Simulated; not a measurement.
# Zn36HNO35: the cost of one run

Method: DFT PBE, scalar-relativistic, plane waves, PAW.

### 1 The system as given

Symmetry: P3m1, No. 156, trigonal system. Conventional cell: a = 9.838 Å, b = 9.838 Å, c = 10.588 Å, α = 90.00°, β = 90.00°, γ = 120.00°. Around Zn (site symmetry m) lie 3 O at 1.98 to 2.06 Å and 1 N at 2.03 Å and 1 H at 2.03 Å. Zn (site symmetry m) is surrounded by 4 O at 2.00 to 2.01 Å. Zn (site symmetry m) has 4 O at 1.98 to 2.00 Å in its first shell of neighbours. Zn (site symmetry m) is surrounded by 4 O at 2.00 Å. Zn (site symmetry 3m) is surrounded by 4 O at 1.97 to 2.02 Å. Zn (site symmetry 3m) is surrounded by 3 O at 2.01 Å and 1 N at 2.06 Å. Only part of the 29 independent sites is listed.

Structure file:

```
CELL_PARAMETERS angstrom
9.83843 0.00000 0.00000
-4.91921 8.52033 0.00000
0.00000 0.00000 10.58753
ATOMIC_POSITIONS crystal
Zn 0.10551 0.22782 0.24302
Zn 0.11113 0.22221 0.75306
Zn 0.11040 0.55520 0.25140
Zn 0.11107 0.55554 0.74865
Zn 0.10551 0.87770 0.24302
Zn 0.11113 0.88892 0.75306
Zn 0.45564 0.22782 0.24302
Zn 0.44442 0.22221 0.75306
Zn 0.44448 0.55562 0.25012
Zn 0.44456 0.55579 0.74901
Zn 0.44448 0.88886 0.25012
Zn 0.44456 0.88877 0.74901
Zn 0.77813 0.22293 0.25140
Zn 0.77780 0.22226 0.74865
Zn 0.77813 0.55520 0.25140
Zn 0.77780 0.55554 0.74865
Zn 0.77771 0.88886 0.25012
Zn 0.77755 0.88877 0.74901
Zn 0.22222 0.11111 0.50525
Zn 0.22222 0.11111 0.01012
Zn 0.22177 0.44296 0.49997
Zn 0.22283 0.44584 0.99855
Zn 0.22177 0.77881 0.49997
Zn 0.22283 0.77698 0.99855
Zn 0.55452 0.11156 0.49997
Zn 0.55635 0.11051 0.99855
Zn 0.55452 0.44296 0.49997
Zn 0.55635 0.44584 0.99855
Zn 0.55556 0.77778 0.49898
Zn 0.55556 0.77778 0.00040
Zn 0.89037 0.11156 0.49997
Zn 0.88749 0.11051 0.99855
Zn 0.88889 0.44444 0.50004
Zn 0.88889 0.44444 0.99978
Zn 0.89037 0.77881 0.49997
Zn 0.88749 0.77698 0.99855
N 0.22222 0.11111 0.20423
O 0.22222 0.11111 0.69173
O 0.22332 0.44918 0.18746
O 0.22186 0.44345 0.68961
O 0.22332 0.77415 0.18746
O 0.22186 0.77841 0.68961
O 0.55919 0.11001 0.18746
O 0.55492 0.11148 0.68961
O 0.55919 0.44918 0.18746
O 0.55492 0.44345 0.68961
O 0.55556 0.77778 0.18923
O 0.55556 0.77778 0.68826
O 0.88416 0.11001 0.18746
O 0.88989 0.11148 0.68961
O 0.88889 0.44444 0.18921
O 0.88889 0.44444 0.68878
O 0.88416 0.77415 0.18746
O 0.88989 0.77841 0.68961
O 0.11123 0.22211 0.43776
O 0.11213 0.22121 0.94245
O 0.11135 0.55568 0.44021
O 0.11047 0.55523 0.93776
O 0.11123 0.88912 0.43776
O 0.11213 0.89092 0.94245
O 0.44421 0.22211 0.43776
O 0.44242 0.22121 0.94245
O 0.44427 0.55521 0.43923
O 0.44472 0.55610 0.93820
O 0.44427 0.88906 0.43923
O 0.44472 0.88862 0.93820
O 0.77766 0.22198 0.44021
O 0.77810 0.22287 0.93776
O 0.77766 0.55568 0.44021
O 0.77810 0.55523 0.93776
O 0.77812 0.88906 0.43923
O 0.77724 0.88862 0.93820
H 0.22222 0.11111 0.28292
```

### 2 Single point: Zn36HNO35 defect cell, no spin

File input.yaml:

```yaml
crystal:
  lattice:
    - [9.838428, 0.0, 0.0]
    - [-4.919214, 8.520329, 0.0]
    - [0.0, 0.0, 10.587528]
  atoms:
    - { symbol: Zn, position: [0.105515, 0.227818, 0.243022] }
    - { symbol: Zn, position: [0.111125, 0.222209, 0.753065] }
    - { symbol: Zn, position: [0.110401, 0.5552, 0.251402] }
    - { symbol: Zn, position: [0.111075, 0.555537, 0.748652] }
    - { symbol: Zn, position: [0.105515, 0.877697, 0.243022] }
    - { symbol: Zn, position: [0.111125, 0.888916, 0.753065] }
    - { symbol: Zn, position: [0.455636, 0.227818, 0.243022] }
    - { symbol: Zn, position: [0.444417, 0.222209, 0.753065] }
    - { symbol: Zn, position: [0.444477, 0.555621, 0.250124] }
    - { symbol: Zn, position: [0.444561, 0.555789, 0.749013] }
    - { symbol: Zn, position: [0.444477, 0.888856, 0.250124] }
    - { symbol: Zn, position: [0.444561, 0.888772, 0.749013] }
    - { symbol: Zn, position: [0.778133, 0.222933, 0.251402] }
    - { symbol: Zn, position: [0.777796, 0.222259, 0.748652] }
    - { symbol: Zn, position: [0.778133, 0.5552, 0.251402] }
    - { symbol: Zn, position: [0.777796, 0.555537, 0.748652] }
    - { symbol: Zn, position: [0.777712, 0.888856, 0.250124] }
    - { symbol: Zn, position: [0.777545, 0.888772, 0.749013] }
    - { symbol: Zn, position: [0.222222, 0.111111, 0.505253] }
    - { symbol: Zn, position: [0.222222, 0.111111, 0.010117] }
    - { symbol: Zn, position: [0.221775, 0.442965, 0.49997] }
    - { symbol: Zn, position: [0.222826, 0.445843, 0.998553] }
    - { symbol: Zn, position: [0.221775, 0.778811, 0.49997] }
    - { symbol: Zn, position: [0.222826, 0.776984, 0.998553] }
    - { symbol: Zn, position: [0.554523, 0.111558, 0.49997] }
    - { symbol: Zn, position: [0.55635, 0.110507, 0.998553] }
    - { symbol: Zn, position: [0.554523, 0.442965, 0.49997] }
    - { symbol: Zn, position: [0.55635, 0.445843, 0.998553] }
    - { symbol: Zn, position: [0.555556, 0.777778, 0.498982] }
    - { symbol: Zn, position: [0.555556, 0.777778, 0.000397] }
    - { symbol: Zn, position: [0.890369, 0.111558, 0.49997] }
    - { symbol: Zn, position: [0.887491, 0.110507, 0.998553] }
    - { symbol: Zn, position: [0.888889, 0.444444, 0.500038] }
    - { symbol: Zn, position: [0.888889, 0.444444, 0.99978] }
    - { symbol: Zn, position: [0.890369, 0.778811, 0.49997] }
    - { symbol: Zn, position: [0.887491, 0.776984, 0.998553] }
    - { symbol: "N", position: [0.222222, 0.111111, 0.20423315] }
    - { symbol: O, position: [0.222222, 0.111111, 0.69173] }
    - { symbol: O, position: [0.223322, 0.449176, 0.187462] }
    - { symbol: O, position: [0.221859, 0.443448, 0.689615] }
    - { symbol: O, position: [0.223322, 0.774146, 0.187462] }
    - { symbol: O, position: [0.221859, 0.778411, 0.689615] }
    - { symbol: O, position: [0.559188, 0.110011, 0.187462] }
    - { symbol: O, position: [0.554923, 0.111475, 0.689615] }
    - { symbol: O, position: [0.559188, 0.449176, 0.187462] }
    - { symbol: O, position: [0.554923, 0.443448, 0.689615] }
    - { symbol: O, position: [0.555556, 0.777778, 0.189231] }
    - { symbol: O, position: [0.555556, 0.777778, 0.688263] }
    - { symbol: O, position: [0.884157, 0.110011, 0.187462] }
    - { symbol: O, position: [0.889885, 0.111475, 0.689615] }
    - { symbol: O, position: [0.888889, 0.444444, 0.189205] }
    - { symbol: O, position: [0.888889, 0.444444, 0.68878] }
    - { symbol: O, position: [0.884157, 0.774146, 0.187462] }
    - { symbol: O, position: [0.889885, 0.778411, 0.689615] }
    - { symbol: O, position: [0.111226, 0.222107, 0.437764] }
    - { symbol: O, position: [0.112125, 0.221208, 0.94245] }
    - { symbol: O, position: [0.111355, 0.555677, 0.440207] }
    - { symbol: O, position: [0.110467, 0.555233, 0.937758] }
    - { symbol: O, position: [0.111226, 0.88912, 0.437764] }
    - { symbol: O, position: [0.112125, 0.890917, 0.94245] }
    - { symbol: O, position: [0.444214, 0.222107, 0.437764] }
    - { symbol: O, position: [0.442417, 0.221208, 0.94245] }
    - { symbol: O, position: [0.444271, 0.555208, 0.439232] }
    - { symbol: O, position: [0.444715, 0.556097, 0.938205] }
    - { symbol: O, position: [0.444271, 0.889063, 0.439232] }
    - { symbol: O, position: [0.444715, 0.888618, 0.938205] }
    - { symbol: O, position: [0.777656, 0.221978, 0.440207] }
    - { symbol: O, position: [0.7781, 0.222867, 0.937758] }
    - { symbol: O, position: [0.777656, 0.555677, 0.440207] }
    - { symbol: O, position: [0.7781, 0.555233, 0.937758] }
    - { symbol: O, position: [0.778125, 0.889063, 0.439232] }
    - { symbol: O, position: [0.777236, 0.888618, 0.938205] }
    - { symbol: H, position: [0.222222, 0.111111, 0.2829249992] }
scf:
  occupations: { method: gaussian, width: 0.02 }
output:
  forces: true
  stress: false
  eigenvalues: true
hamiltonian:
  xc: pbe
kpoints:
  mp_grid: { grid: [1, 1, 1] }
```

Launch:

```console
> dft run input.yaml --threads 4 --pin off --max-ram 12288MiB --backend cpu --events-out ev --progress --plain --runs-dir out
```

**Question.** How long does this run take on 4 threads of Arm Neoverse N1, shared host, and how much memory does it need?

About 21 s, with a peak of 1.3 GiB.
